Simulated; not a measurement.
All numbers below come from DFT PBE, scalar-relativistic, plane waves, PAW. All cells share a 420 eV cutoff and Γ-centred k meshes spaced at most about 0.3 Å⁻¹ (2π included). No spin polarisation.

All energies are static (0 K, no zero-point motion).

Compare these two cells of Sn₂GeO₃, each relaxed at this level.

A.

```cif
data_structure
_symmetry_space_group_name_H-M 'P4/nmm:1'
_symmetry_Int_Tables_number 129
_cell_length_a 3.7922
_cell_length_b 3.7922
_cell_length_c 14.7009
_cell_angle_alpha 90.000
_cell_angle_beta 90.000
_cell_angle_gamma 90.000
_cell_volume 211.41
loop_
_atom_site_label
_atom_site_type_symbol
_atom_site_symmetry_multiplicity
_atom_site_Wyckoff_symbol
_atom_site_fract_x
_atom_site_fract_y
_atom_site_fract_z
_atom_site_occupancy
Sn1 Sn 2 c 0.00000 0.50000 0.59434 1
Sn2 Sn 2 c 0.50000 0.00000 0.75573 1
Ge1 Ge 2 c 0.00000 0.50000 0.93386 1
O1 O 4 f 0.50000 0.50000 0.67487 1
O2 O 2 a 0.50000 0.50000 0.00000 1
```

B.

```cif
data_structure
_symmetry_space_group_name_H-M 'Pmmn:1'
_symmetry_Int_Tables_number 59
_cell_length_a 4.0124
_cell_length_b 10.6764
_cell_length_c 4.9814
_cell_angle_alpha 90.000
_cell_angle_beta 90.000
_cell_angle_gamma 90.000
_cell_volume 213.39
loop_
_atom_site_label
_atom_site_type_symbol
_atom_site_symmetry_multiplicity
_atom_site_Wyckoff_symbol
_atom_site_fract_x
_atom_site_fract_y
_atom_site_fract_z
_atom_site_occupancy
Sn1 Sn 4 e 0.00000 0.83400 0.76266 1
Ge1 Ge 2 b 0.00000 0.50000 0.80044 1
O1 O 4 e 0.00000 0.66053 0.01871 1
O2 O 2 a 0.00000 0.00000 0.02751 1
```

Question: Which arrangement of the elements on these sites is preferred, and by what margin?

Answer: B is lower, by 4 meV/atom. The two share one framework of sites and differ in which element sits where. A has space group P4/nmm (No. 129), 17.6 Å³/atom and a gap of 0.84 eV on its mesh; B has space group Pmmn (No. 59), 17.8 Å³/atom and a gap of 0.74 eV. Counting O atoms around Ge and Sn (those within 1.25 times the shortest such distance or 1.15 times the sum of covalent radii), A and B both have Sn 4, Ge 4. In A, Sn on its first site is surrounded by 4 O at 2.24 Å; Ge has 4 O at 2.13 Å; around O on a site of symmetry 2mm lie 4 Sn at 2.24 Å and 4 O at 2.68 Å; 2 more sites not described. In B, around Sn lie 4 O at 2.21–2.28 Å; Ge is surrounded by 2 O at 2.03 Å and 2 O at 2.18 Å; O on a site of symmetry m is surrounded by 1 Ge at 2.03 Å, 3 Sn at 2.25–2.28 Å and 4 O at 2.65–2.78 Å; 1 more site not described. Both come from invented guesses. Shaken at random and relaxed again, A falls into a cell with space group Pmn2_1 (No. 31), 9 meV/atom lower and the lowest form computed, so it is a saddle point or a shallow minimum.

Weakly bound directions are ill-defined at this level, which has no dispersion term (P4/nmm, Pmmn), and this can change margins and order among such cells. Kohn–Sham gaps at this level usually fall short of measured ones. Cells without such a test can be saddle points.
